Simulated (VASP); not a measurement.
# MgF2 (P4_2/mnm) in VASP: vibrations by perturbation theory with PBEsol

Aim: the vibrations by perturbation theory of MgF2 with PBEsol.

Program: VASP 6.6.1. These are calculated values, not measurements. Logs are shortened: lines on timing, memory, paths and dates and some standing lists are left out, and cuts for length are marked.

## Step 1: The cell of the first run

The structure is tetragonal, space group P4_2/mnm (No. 136). Conventional cell: a = 4.639 Å, b = 4.639 Å, c = 3.062 Å, α = 90.00°, β = 90.00°, γ = 90.00°. Within 2.6 Å of Mg (site symmetry mmm) lie 6 F at 1.99 to 2.00 Å. Within 2.6 Å of F (site symmetry m2m) lie 3 Mg at 1.99 to 2.00 Å and 1 F at 2.58 Å.

## Step 2: Vibrations by perturbation theory, PBEsol

Input file INCAR:

```
  PREC = Accurate
  ENCUT = 520
  EDIFF = 1E-8
  ISMEAR = 0
  SIGMA = 0.01
  LREAL = False
  LASPH = True
  NELM = 80
  ALGO = Normal
  ISIF = 2
  LWAVE = False
  LCHARG = True
  GGA = PS
  NBANDS = 25
  IBRION = 8
  NSW = 1
  LEPSILON = True
```

Input file KPOINTS:

```
regular mesh
0
Gamma
  5 5 8
```

Input file POSCAR:

```
MgF2
1.0
    4.6385155000      0.0000000000      0.0000000000
    0.0000000000      4.6385155000      0.0000000000
    0.0000000000      0.0000000000      3.0623508000
Mg F
2 4
Direct
    0.0000000000      0.0000000000      0.0000000000
    0.5000000000      0.5000000000      0.5000000000
    0.3033804000      0.3033804000      0.0000000000
    0.6966196000      0.6966196000      0.0000000000
    0.1966196000      0.8033804000      0.5000000000
    0.8033804000      0.1966196000      0.5000000000
```

Potentials or basis: VASP PAW PBE potentials, release 64 (Mg, F).

On the command line:

```
$ cat potpaw_PBE.64/Mg/POTCAR potpaw_PBE.64/F/POTCAR > POTCAR
$ mpirun -np 1 vasp_std > vasp.out
```

OUTCAR:

```text
PREC = Accurate
   ENCUT = 520
   EDIFF = 1E-8
   ISMEAR = 0
   LREAL = False
   LASPH = True
   NELM = 80
   ISIF = 2
   GGA = PS
   IBRION = 8
   NSW = 1
   LEPSILON = True

 ion  position               nearest neighbor table
   1  0.000  0.000  0.000-   3 1.99   4 1.99   5 2.00   6 2.00   5 2.00   6 2.00   2 3.62   2 3.62
                             2 3.62   2 3.62   2 3.62   2 3.62   2 3.62   2 3.62
   2  0.500  0.500  0.500-   5 1.99   6 1.99   3 2.00   4 2.00   3 2.00   4 2.00   1 3.62   1 3.62
                             1 3.62   1 3.62   1 3.62   1 3.62   1 3.62   1 3.62
   3  0.303  0.303  0.000-   1 1.99   2 2.00   2 2.00
   4  0.697  0.697  0.000-   1 1.99   2 2.00   2 2.00
   5  0.197  0.803  0.500-   2 1.99   1 2.00   1 2.00
   6  0.803  0.197  0.500-   2 1.99   1 2.00   1 2.00

  LATTYP: Found a simple tetragonal cell.
 ALAT       =     4.6385155000
 C/A-ratio  =     0.6602006181

  Lattice vectors:

 A1 = (   4.6385155000,   0.0000000000,   0.0000000000)
 A2 = (   0.0000000000,   4.6385155000,   0.0000000000)
 A3 = (   0.0000000000,   0.0000000000,   3.0623508000)

Analysis of symmetry for initial positions (statically):
=====================================================================
 Subroutine PRICEL returns:
[... 1012 lines left out ...]
  1Z     0.000000    0.000000   -8.782352    0.000000    0.000000    0.252857    0.000000    0.000000    0.261143    0.000000    0.000000    0.261143    0.000000    0.000000    4.003605    0.000000    0.000000    4.003605
  2X     3.644868   -0.000615    0.000000  -10.925135    0.250949    0.000000    2.309654    1.423966    0.000000    2.309654    1.423966    0.000000    1.330480   -1.549133    0.000000    1.330480   -1.549133    0.000000
  2Y    -0.000615    3.644868    0.000000    0.250949  -10.925135    0.000000    1.423966    2.309654    0.000000    1.423966    2.309654    0.000000   -1.549133    1.330480    0.000000   -1.549133    1.330480    0.000000
  2Z     0.000000    0.000000    0.252857    0.000000    0.000000   -8.782352    0.000000    0.000000    4.003605    0.000000    0.000000    4.003605    0.000000    0.000000    0.261143    0.000000    0.000000    0.261143
  3X     1.329168    1.549877    0.000000    2.308318    1.424394    0.000000   -7.351966   -4.265078    0.000000    1.357612    1.291077    0.000000   -0.287186    0.154185    0.000000    2.644054   -0.154456    0.000000
  3Y     1.549877    1.329168    0.000000    1.424394    2.308318    0.000000   -4.265078   -7.351966    0.000000    1.291077    1.357612    0.000000   -0.154456    2.644054    0.000000    0.154185   -0.287186    0.000000
  3Z     0.000000    0.000000    0.272281    0.000000    0.000000    4.013264    0.000000    0.000000   -5.965925    0.000000    0.000000   -0.177791    0.000000    0.000000    0.929085    0.000000    0.000000    0.929085
  4X     1.329168    1.549877    0.000000    2.308318    1.424394    0.000000    1.357612    1.291077    0.000000   -7.351966   -4.265078    0.000000    2.644054   -0.154456    0.000000   -0.287186    0.154185    0.000000
  4Y     1.549877    1.329168    0.000000    1.424394    2.308318    0.000000    1.291077    1.357612    0.000000   -4.265078   -7.351966    0.000000    0.154185   -0.287186    0.000000   -0.154456    2.644054    0.000000
  4Z     0.000000    0.000000    0.272281    0.000000    0.000000    4.013264    0.000000    0.000000   -0.177791    0.000000    0.000000   -5.965925    0.000000    0.000000    0.929085    0.000000    0.000000    0.929085
  5X     2.308318   -1.424394    0.000000    1.329168   -1.549877    0.000000   -0.287186   -0.154185    0.000000    2.644054    0.154456    0.000000   -7.351966    4.265078    0.000000    1.357612   -1.291077    0.000000
  5Y    -1.424394    2.308318    0.000000   -1.549877    1.329168    0.000000    0.154456    2.644054    0.000000   -0.154185   -0.287186    0.000000    4.265078   -7.351966    0.000000   -1.291077    1.357612    0.000000
  5Z     0.000000    0.000000    4.013264    0.000000    0.000000    0.272281    0.000000    0.000000    0.929085    0.000000    0.000000    0.929085    0.000000    0.000000   -5.965925    0.000000    0.000000   -0.177791
  6X     2.308318   -1.424394    0.000000    1.329168   -1.549877    0.000000    2.644054    0.154456    0.000000   -0.287186   -0.154185    0.000000    1.357612   -1.291077    0.000000   -7.351966    4.265078    0.000000
  6Y    -1.424394    2.308318    0.000000   -1.549877    1.329168    0.000000   -0.154185   -0.287186    0.000000    0.154456    2.644054    0.000000   -1.291077    1.357612    0.000000    4.265078   -7.351966    0.000000
  6Z     0.000000    0.000000    4.013264    0.000000    0.000000    0.272281    0.000000    0.000000    0.929085    0.000000    0.000000    0.929085    0.000000    0.000000   -0.177791    0.000000    0.000000   -5.965925

 Eigenvectors and eigenvalues of the dynamical matrix
 ----------------------------------------------------

   1 f  =   15.006708 THz    94.289929 2PiTHz  500.569906 cm-1    62.062731 meV
             X         Y         Z           dx          dy          dz
      0.000000  0.000000  0.000000     0.000000   -0.000000    0.000000
      2.319258  2.319258  1.531175     0.000000    0.000000   -0.000000
      1.407235  1.407235  0.000000    -0.353553   -0.353553    0.000000
      3.231281  3.231281  0.000000     0.353553    0.353553    0.000000
      0.912023  3.726492  1.531175    -0.353553    0.353553   -0.000000
      3.726492  0.912023  1.531175     0.353553   -0.353553   -0.000000
[... 145 lines left out ...]
  18 f/i=    0.014091 THz     0.088535 2PiTHz    0.470019 cm-1     0.058275 meV
             X         Y         Z           dx          dy          dz
      0.000000  0.000000  0.000000    -0.000000   -0.000000   -0.442312
      2.319258  2.319258  1.531175    -0.000000   -0.000000   -0.442312
      1.407235  1.407235  0.000000    -0.000000   -0.000000   -0.390102
      3.231281  3.231281  0.000000    -0.000000   -0.000000   -0.390102
      0.912023  3.726492  1.531175    -0.000000   -0.000000   -0.390102
      3.726492  0.912023  1.531175    -0.000000   -0.000000   -0.390102

--------------------------------------------------------------------------------------------------------

 MACROSCOPIC STATIC DIELECTRIC TENSOR IONIC CONTRIBUTION
 ------------------------------------------------------
           3.630350     0.000000     0.000000
          -0.000000     3.630350     0.000000
           0.000000     0.000000     2.727619
 ------------------------------------------------------

 ELASTIC MODULI CONTR FROM IONIC RELAXATION (kBar)
 Direction    XX          YY          ZZ          XY          YZ          ZX
 --------------------------------------------------------------------------------
 XX         -31.4833     22.7302    -19.7435      0.0000     -0.0000     -0.0000
 YY          22.7302    -31.4833    -19.7435     -0.0000      0.0000      0.0000
 ZZ         -19.7435    -19.7435    -89.0667      0.0000      0.0000      0.0000
 XY           0.0000     -0.0000     -0.0000     -1.3992     -0.0000     -0.0000
 YZ          -0.0000      0.0000      0.0000     -0.0000   -105.5515     -0.0000
 ZX          -0.0000      0.0000      0.0000     -0.0000     -0.0000   -105.3658
 --------------------------------------------------------------------------------

 PIEZOELECTRIC TENSOR IONIC CONTR  for field in x, y, z        (C/m^2)
          XX          YY          ZZ          XY          YZ          ZX
  --------------------------------------------------------------------------------
  x     0.00000    -0.00000    -0.00000     0.00000     0.00000     0.00000
  y     0.00000    -0.00000    -0.00000     0.00000    -0.00000     0.00000
  z    -0.00000     0.00000    -0.00000    -0.00000    -0.00000     0.00000
```

OSZICAR:

```text
N       E                     dE             d eps       ncg     rms          rms(c)
DAV:   1     0.155089173261E+03    0.15509E+03   -0.17772E+04  1604   0.120E+03
DAV:   2    -0.272721466664E+02   -0.18236E+03   -0.17646E+03  1828   0.282E+02
DAV:   3    -0.347129988464E+02   -0.74409E+01   -0.74207E+01  1918   0.543E+01
[... 166 lines left out ...]
RMM:   8    -0.526067320439E+00   -0.12119E-05   -0.96262E-08  5894   0.343E-04    0.322E-05
RMM:   9    -0.526066887801E+00    0.43264E-06   -0.96122E-08  5904   0.288E-04    0.534E-06
RMM:  10    -0.526066850177E+00    0.37625E-07   -0.96537E-08  5920   0.259E-04    0.130E-06
RMM:  11    -0.526066860825E+00   -0.10648E-07   -0.96610E-08  5519   0.255E-04    0.309E-07
RMM:  12    -0.526066862958E+00   -0.21331E-08   -0.78934E-08  4877   0.254E-04    0.999E-08
 Linear response finished
```

stdout:

```text
POSCAR found type information on POSCAR MgF
 POSCAR found :  2 types and       6 ions
 scaLAPACK will be used
 -----------------------------------------------------------------------------
|                                                                             |
|                                                                             |
[... 47 lines left out ...]
 first order change of Fermi-energy  -0.39436E+00
 force on displaced ion       3 direction 1 :  -7.352  -4.265   0.000
 Born effective charge ion    3 direction 1 :  -0.986  -0.200   0.000
 Linear response progress:
 first order change of Fermi-energy   0.29501E-03
 force on displaced ion       3 direction 3 :   0.002   0.002  -5.966
 Born effective charge ion    3 direction 3 :  -0.000  -0.000  -1.031
 Born effective charges drift removed
 Linear response finished
```

Run time: 21 min. Hardware: 1 thread of Intel Xeon 8259CL, shared host; peak memory 0.52 GiB.

Results:

* Electronic dielectric tensor (diagonal): 1.99, 1.99, 2.02
* Born charges (mean of the diagonal): Mg +2.00; F -1.00 e
* Highest phonon frequency at Γ, LO-TO splitting left out: 501 cm⁻¹

Phonon frequencies in cm⁻¹ (negative: imaginary):
```tsv
q point	frequencies
(0.000, 0.000, 0.000)	0 0 0 87 201 236 236 288 288 288 396 397 403 403 418 444 444 501
```

Electronic dielectric tensor:
```
1.99 0.00 0.00
0.00 1.99 0.00
0.00 0.00 2.02
```

Born effective charge tensors (e):
atom 1, Mg
```
1.97 0.04 0.00
0.04 1.97 0.00
0.00 0.00 2.06
```
atom 2, Mg
```
 1.97 -0.04  0.00
-0.04  1.97  0.00
 0.00  0.00  2.06
```
atom 3, F
```
-0.98 -0.20  0.00
-0.20 -0.98  0.00
 0.00  0.00 -1.03
```
atom 4, F
```
-0.98 -0.20  0.00
-0.20 -0.98  0.00
 0.00  0.00 -1.03
```
atom 5, F
```
-0.98  0.20  0.00
 0.20 -0.98  0.00
 0.00  0.00 -1.03
```
atom 6, F
```
-0.98  0.20  0.00
 0.20 -0.98  0.00
 0.00  0.00 -1.03
```
